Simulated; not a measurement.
## EuZn, relaxed from a CsCl-type start to space group P4/mmm (read at 0.02 Å)

Computed with an electronic-structure code (plane waves, PAW, 420 eV cutoff): PBE, scalar-relativistic, collinear spin, Γ-centred 10×10×5 mesh, 0.05 eV Gaussian smearing; PAW files: the program's generated set soft_2.

```
CELL_PARAMETERS angstrom
3.71095 0.00000 0.00000
0.00000 3.74970 3.74970
0.00000 0.00000 7.49941
ATOMIC_POSITIONS crystal
Eu 0.00000 0.00000 0.00000
Zn 0.50000 0.50000 0.00000
Eu 0.00000 0.00000 0.50000
Zn 0.50000 0.50000 0.50000
```

The compound is reported in the structure type of the start; the magnetic order of the run lowers its symmetry slightly.

Magnetic state: antiferromagnetic, site spin moments Eu 6.82, -6.82 μB.

The cell above was scaled in volume, and shape and atoms were relaxed at each volume within its symmetry. Energies are counted from the cell above.

The cell is relaxed to zero pressure at this level.

```tsv
V (Å³/atom)	ΔE (meV/atom)	P from the stress (GPa)
24.654	9.36	2.21
25.045	4.81	1.54
25.567	1.15	0.73
26.089	0.00	0.00
26.610	1.09	-0.65
27.132	4.18	-1.24
27.915	12.14	-2.00
28.697	23.52	-2.65
```

Q: Do the energies and the pressures agree? Compare −ΔE/ΔV between neighbouring points (1 meV/Å³ = 0.1602 GPa) with the mean of their pressures.

A: 
```json
{"interval (Å³/atom)": "24.65 to 25.04", "−ΔE/ΔV (GPa)": "1.9", "mean P (GPa)": "1.9"}
{"interval (Å³/atom)": "25.04 to 25.57", "−ΔE/ΔV (GPa)": "1.1", "mean P (GPa)": "1.1"}
{"interval (Å³/atom)": "25.57 to 26.09", "−ΔE/ΔV (GPa)": "0.4", "mean P (GPa)": "0.4"}
{"interval (Å³/atom)": "26.09 to 26.61", "−ΔE/ΔV (GPa)": "-0.3", "mean P (GPa)": "-0.3"}
{"interval (Å³/atom)": "26.61 to 27.13", "−ΔE/ΔV (GPa)": "-1.0", "mean P (GPa)": "-0.9"}
{"interval (Å³/atom)": "27.13 to 27.91", "−ΔE/ΔV (GPa)": "-1.6", "mean P (GPa)": "-1.6"}
{"interval (Å³/atom)": "27.91 to 28.70", "−ΔE/ΔV (GPa)": "-2.3", "mean P (GPa)": "-2.3"}
```
They differ by 0.01 GPa at most.

Q: What do the two routes give for V0, B0 and B0′?

A: A third-order Birch–Murnaghan fit of the energies: V0 = 26.09 Å³/atom, B0 = 34 GPa, B0′ = 4.5. A polynomial of P in ln V, with B = −dP/d ln V at P = 0: V0 = 26.09 Å³/atom, B0 = 34 GPa, B0′ = 4.5.

B0·V0 = 34.4 GPa × 26.09 Å³ = 5.59 eV/atom sets the scale: near the minimum ΔE ≈ ½ B0 V0 x², with x = V/V0 − 1, and a pressure of 0.3 GPa squeezes the volume by about 1 %. At the ends of the curve: x = −5.5 % predicts 8.4 meV/atom and the run gives 9.4; x = +10.0 % predicts 28.0 meV/atom and the run gives 23.5. The curve is steeper than the parabola on the compressed side and flatter on the expanded side: the bulk modulus rises with pressure.

Without a U the 4f levels of Eu lie too near the Fermi level, so their share of the states there, and what hangs on it, is overstated. For elements this heavy, spin–orbit coupling would shift levels and gaps; it isn't included here. The run wasn't fully tested for a lower electronic state. Site moments are of spin, integrated over atomic spheres. The run is a metal.

Time and hardware: 8 of the runs behind this (inputs of 4 atoms) needed 62 s to 3.7 min of wall time each (median 71 s), on 2 threads (processor not recorded). The program was a development build.
